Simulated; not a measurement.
# Mo started on a Si site in chalcopyrite ZnSiP2, 64 atoms, charge 0

Method: DFT, PBEsol, PAW, plane waves.

Command:

```sh
dft run in.yaml --threads 8 --pin off --max-ram 118750MiB --runs-dir r --events-out ev --progress --plain --backend cuda --devices 0, --max-vram 170GiB
```

The input less its lattice and atoms:

```yaml
crystal:
  symmetry: { detect: false }
kpoints:
  mp_grid: { grid: [1, 1, 1], shift: [0.25, 0.25, 0.25] }
hamiltonian:
  xc: pbesol
scf:
  occupations: { method: fermi_dirac, width: 0.01 }
relax:
  f_tol: 0.03
  max_steps: 80
  escape_saddle: false
  adjacent_minimum: "off"
output:
  forces: true
  eigenvalues: true
  populations: true
```

Start:

```
Zn Si Mo P
1.0
    10.70463   -0.00005   -0.00001
    -0.00005   10.70463   -0.00001
    -0.00001   -0.00001   10.44518
Zn Si Mo P
16 15 1 32
Direct
  0.99797 0.00094 0.00050
  0.00008 0.50037 0.00009
  0.50234 0.00295 0.00114
  0.49605 0.50166 0.99887
  0.99768 0.25135 0.24958
  0.00134 0.74949 0.25144
  0.50263 0.25036 0.24503
  0.50160 0.74830 0.24915
  0.25024 0.99851 0.75036
  0.24895 0.50136 0.75313
  0.75262 0.00130 0.75242
  0.75077 0.50009 0.74750
  0.24922 0.25134 0.50245
  0.25166 0.75180 0.50273
  0.75128 0.25191 0.50057
  0.74840 0.75082 0.50059
  0.00157 0.99918 0.49811
  0.00019 0.49863 0.49956
  0.50140 0.00091 0.49944
  0.25343 0.99950 0.25075
  0.24749 0.50207 0.24801
  0.74953 0.99766 0.24904
  0.74960 0.50427 0.25119
  0.24737 0.24941 0.00181
  0.24966 0.74986 0.00017
  0.75233 0.25186 0.00087
  0.75371 0.74676 0.99872
  0.00363 0.24830 0.75233
  0.99693 0.75322 0.75221
  0.50129 0.25230 0.74782
  0.49951 0.74552 0.74806
  0.49676 0.49925 0.49977
  0.13121 0.12735 0.12639
  0.13238 0.62830 0.12617
  0.63455 0.12531 0.12489
  0.63509 0.62290 0.12507
  0.11851 0.12688 0.62653
  0.11583 0.62417 0.62338
  0.62172 0.12561 0.62577
  0.61302 0.62482 0.62286
  0.36632 0.37545 0.12374
  0.36617 0.87054 0.12583
  0.87039 0.37737 0.12338
  0.86863 0.87288 0.12931
  0.37264 0.11779 0.37662
  0.37598 0.61649 0.37666
  0.87792 0.12001 0.37514
  0.87661 0.61860 0.37627
  0.12300 0.38194 0.37342
  0.12366 0.88084 0.37506
  0.62258 0.38290 0.37705
  0.62138 0.88323 0.37348
  0.12605 0.36942 0.87775
  0.12679 0.87093 0.87442
  0.62145 0.36567 0.87607
  0.62640 0.87012 0.87580
  0.38677 0.37710 0.62701
  0.38550 0.87678 0.62791
  0.88004 0.37681 0.62419
  0.88066 0.87918 0.62738
  0.37289 0.12915 0.87564
  0.37448 0.63193 0.87431
  0.87749 0.13176 0.87211
  0.87402 0.63249 0.87281
```

Steps:

| step | energy less the first (eV) | largest force component (eV/Å) |
| --- | --- | --- |
| start | 0.000 | 1.159 |
| 1 | -0.630 | 0.368 |
| 2 | -0.716 | 0.077 |
| 3 | -0.721 | 0.018 |

A structure on the way, about -0.63 eV from the start:

```xyz
64
Lattice="10.7046 -0.0001 0.0000 -0.0001 10.7046 0.0000 0.0000 0.0000 10.4452" Properties=species:S:1:pos:R:3 pbc="T T T"
Zn   10.6928    0.0125    0.0074
Zn   10.6990    5.3444   10.4112
Zn    5.3769    0.0212    0.0329
Zn    5.3214    5.3661   10.4394
Zn   10.6924    2.6709    2.6099
Zn    0.0077    8.0347    2.6131
Zn    5.3790    2.6789    2.5716
Zn    5.3617    8.0247    2.6037
Zn    2.6718   10.6931    7.8566
Zn    2.6618    5.3613    7.8771
Zn    8.0423   10.7035    7.8559
Zn    8.0502    5.3516    7.8341
Zn    2.6557    2.6895    5.2335
Zn    2.6764    8.0643    5.2453
Zn    8.0390    2.6663    5.2432
Zn    8.0386    8.0329    5.2277
Si    0.0088    0.0074    5.2169
Si    0.0021    5.3526    5.2165
Si    5.3637    0.0101    5.2187
Si    2.6986    0.0088    2.6234
Si    2.6151    5.3784    2.5589
Si    8.0288   10.6971    2.6102
Si    8.0668    5.3659    2.5753
Si    2.6732    2.6671    0.0224
Si    2.6768    8.0455   10.4413
Si    8.0492    2.6920   10.4384
Si    8.0467    8.0287    0.0020
Si    0.0083    2.6673    7.8404
Si   10.6996    8.0428    7.8318
Si    5.3552    2.6388    7.8728
Si    5.3594    8.0654    7.8492
Mo    5.3328    5.3407    5.2059
P     1.4144    1.3445    1.3178
P     1.3785    6.7202    1.2599
P     6.7978    1.3481    1.3037
P     6.7810    6.6802    1.3027
P     1.2706    1.3462    6.5448
P     1.2619    6.6803    6.5154
P     6.6283    1.3299    6.5403
P     6.5862    6.7146    6.5611
P     3.9259    4.0226    1.3061
P     3.9347    9.3542    1.3141
P     9.3346    4.0114    1.2680
P     9.2962    9.3654    1.3267
P     4.0096    1.2735    3.9265
P     3.9629    6.6098    3.8892
P     9.3768    1.2679    3.9173
P     9.3768    6.6202    3.9107
P     1.3181    4.0953    3.8988
P     1.3245    9.4476    3.9155
P     6.7318    4.0892    3.8915
P     6.6773    9.4460    3.9136
P     1.3443    3.9269    9.1511
P     1.3313    9.3027    9.1388
P     6.6689    3.9289    9.1482
P     6.7017    9.3182    9.1780
P     4.1127    3.9886    6.6032
P     4.0991    9.3971    6.5431
P     9.4347    4.0256    6.5197
P     9.4400    9.3905    6.5445
P     3.9970    1.3662    9.1838
P     4.0184    6.7830    9.1342
P     9.3754    1.4089    9.1259
P     9.3612    6.7908    9.1285
```

End:

```xyz
64
Lattice="10.7046 -0.0001 0.0000 -0.0001 10.7046 0.0000 0.0000 0.0000 10.4452" Properties=species:S:1:pos:R:3 pbc="T T T"
Zn   10.6997    0.0085    0.0070
Zn   10.7008    5.3629   10.3812
Zn    5.3580   10.7014    0.0688
Zn    5.3454    5.3614    0.0053
Zn    0.0015    2.6673    2.6166
Zn    0.0050    8.0386    2.6074
Zn    5.3616    2.6913    2.6113
Zn    5.3615    8.0084    2.6222
Zn    2.6757    0.0089    7.8485
Zn    2.6749    5.3562    7.8583
Zn    8.0340   10.6956    7.8480
Zn    8.0216    5.3482    7.8442
Zn    2.6689    2.7084    5.2204
Zn    2.6747    8.0623    5.2439
Zn    8.0164    2.6611    5.2551
Zn    8.0469    8.0211    5.2165
Si    0.0037    0.0121    5.2237
Si    0.0077    5.3623    5.2097
Si    5.3558    0.0121    5.2278
Si    2.6900    0.0108    2.6217
Si    2.6136    5.3842    2.5559
Si    8.0255    0.0080    2.6222
Si    8.0937    5.3407    2.5575
Si    2.6861    2.6733    0.0226
Si    2.6762    8.0380   10.4338
Si    8.0491    2.6854   10.4351
Si    8.0325    8.0410    0.0039
Si    0.0037    2.6915    7.8235
Si    0.0118    8.0329    7.8241
Si    5.3423    2.6239    7.8949
Si    5.3677    8.0868    7.8642
Mo    5.3312    5.3345    5.1930
P     1.4146    1.3304    1.3164
P     1.3668    6.7063    1.2413
P     6.7856    1.3613    1.3138
P     6.7824    6.6826    1.3025
P     1.2670    1.3459    6.5282
P     1.2723    6.6836    6.5234
P     6.6085    1.3278    6.5459
P     6.5714    6.7007    6.5613
P     3.9259    4.0274    1.3122
P     3.9393    9.3464    1.3285
P     9.3513    4.0095    1.2545
P     9.2843    9.3762    1.3109
P     4.0204    1.2787    3.9222
P     3.9415    6.6011    3.8883
P     9.3584    1.2693    3.9258
P     9.3740    6.6179    3.9036
P     1.3294    4.0997    3.9006
P     1.3354    9.4523    3.9155
P     6.7601    4.1056    3.8838
P     6.6850    9.4407    3.9265
P     1.3483    3.9299    9.1376
P     1.3283    9.2983    9.1366
P     6.6799    3.9287    9.1502
P     6.6887    9.3247    9.1851
P     4.1164    3.9869    6.6117
P     4.0909    9.3880    6.5342
P     9.4435    4.0289    6.5221
P     9.4475    9.3656    6.5306
P     4.0123    1.3674    9.2037
P     4.0210    6.7859    9.1364
P     9.3759    1.4185    9.1279
P     9.3517    6.7895    9.1151
```

Self-consistency was reached.

Time: 3.2 s of wall time on one NVIDIA GB200 with 8 processor threads, on a host shared with other runs; peak host memory 2 GiB.

Question: How much energy did the relaxation gain, and which atom moved most?

Answer: 0.72 eV in 3 steps, from a start with small random displacements; atom 31 (Si) moved 0.12 Å, the median atom 0.04 Å (drift of the whole cell removed).

The run had no spin, and a state with a moment may lie lower. The one k point has no symmetry partners, which can distort the end along one axis.
